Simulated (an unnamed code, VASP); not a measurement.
SiO in VASP and in the unnamed code

File INCAR:

```
SYSTEM = SiO
ALGO = Fast ; DIPOL = 0.5 0.5 0.393
EDIFF = 1E-7 ; ENCUT = 520
GGA = PE ; IDIPOL = 3
ISIF = 2 ; ISMEAR = 0
IVDW = 12 ; LASPH = .TRUE.
LCHARG = .TRUE. ; LDIPOL = .TRUE.
LELF = .TRUE. ; LREAL = .FALSE.
LVACPOTAV = .TRUE. ; LVHAR = .TRUE.
LWAVE = .FALSE. ; NBANDS = 30
NELM = 80 ; PREC = Accurate
SIGMA = 0.05
```

Contents of KPOINTS:

```
k-points
0
G
  6 10 1
  0 0 0
```

POSCAR

```
SiO
1.0
    4.4361085895      0.0000000000      0.0000000000
    0.0000000000      2.6750284113      0.0000000000
    0.0000000000      0.0000000000     21.7141017286
Si O
4 4
Direct
    0.1680210654      0.2500000000      0.3042746574
    0.6680210654      0.7500000000      0.2072385980
   -0.1653122679      0.2500000000      0.5786148506
    0.3346877321      0.7500000000      0.4815787913
    0.3919789346      0.7500000000      0.2698897229
   -0.1080210654      0.2500000000      0.2416235326
    0.0586456012      0.7500000000      0.5442299161
   -0.4413543988      0.2500000000      0.5159637258
```

Input for the unnamed code:

```yaml
crystal:
  lattice:
    - [4.4361085895, 0.0, 0.0]
    - [0.0, 2.6750284113, 0.0]
    - [0.0, 0.0, 21.7141017286]
  atoms:
    - { symbol: Si, position: [0.1680210654, 0.25, 0.3042746574] }
    - { symbol: Si, position: [0.6680210654, 0.75, 0.207238598] }
    - { symbol: O, position: [0.3919789346, 0.75, 0.2698897229] }
    - { symbol: O, position: [-0.1080210654, 0.25, 0.2416235326] }
    - { symbol: Si, position: [-0.1653122679, 0.25, 0.5786148506] }
    - { symbol: Si, position: [0.3346877321, 0.75, 0.4815787913] }
    - { symbol: O, position: [0.0586456012, 0.75, 0.5442299161] }
    - { symbol: O, position: [-0.4413543988, 0.25, 0.5159637258] }
basis:
  ecutwfc: 420
kpoints:
  mp_grid: { grid: [6, 10, 1] }
hamiltonian:
  xc: pbe
  dispersion: d3bj
scf:
  occupations: { method: gaussian, width: 0.05 }
output:
  forces: true
  eigenvalues: true
efield:
  axis: 3
  dipole_correction: true
  ramp_width: 0.04
```

Alike in both runs: task single point; functional PBE; dispersion D3(BJ); k mesh 6 × 10 × 1; occupations gaussian, width 0.05 eV; no spin polarisation.

|  | VASP | unnamed code |
| --- | --- | --- |
| version | VASP 6.6.1 | unnamed code |
| potentials or method | VASP PAW PBE potentials, release 64 (Si, O) | scalar-relativistic, plane waves, PAW |
| plane-wave cutoff (eV) | 520 | 420 |
| valence electrons in the cell | 40 | 40 |

```tsv
	VASP	unnamed code	unnamed code less VASP
gap on the k mesh at the Fermi level (eV)	1.29	1.28	-0.012
least direct gap on the mesh (eV)	1.33	1.31	-0.017
rms of the force components (eV/Å)	0.025	0.025	+0.0004
```

Cost of the runs:

|  | VASP | unnamed code |
| --- | --- | --- |
| wall time | not given | 22 s |
| run on | 1 core | 1 thread |
| processor | Intel Xeon 6975P-C (Granite Rapids) | Arm Neoverse V1 |
| launch command | `mpirun -np 1 vasp_std > vasp.out` | `dft run input.yaml --threads 1 --pin off --max-ram 3072MiB --backend cpu --events-out ev --progress --plain --runs-dir out` |

Each run was timed once on a host shared with other jobs, which can slow it. A run may also have computed things that aren't shown. The unnamed code was a development build. These times show the scale of the cost.
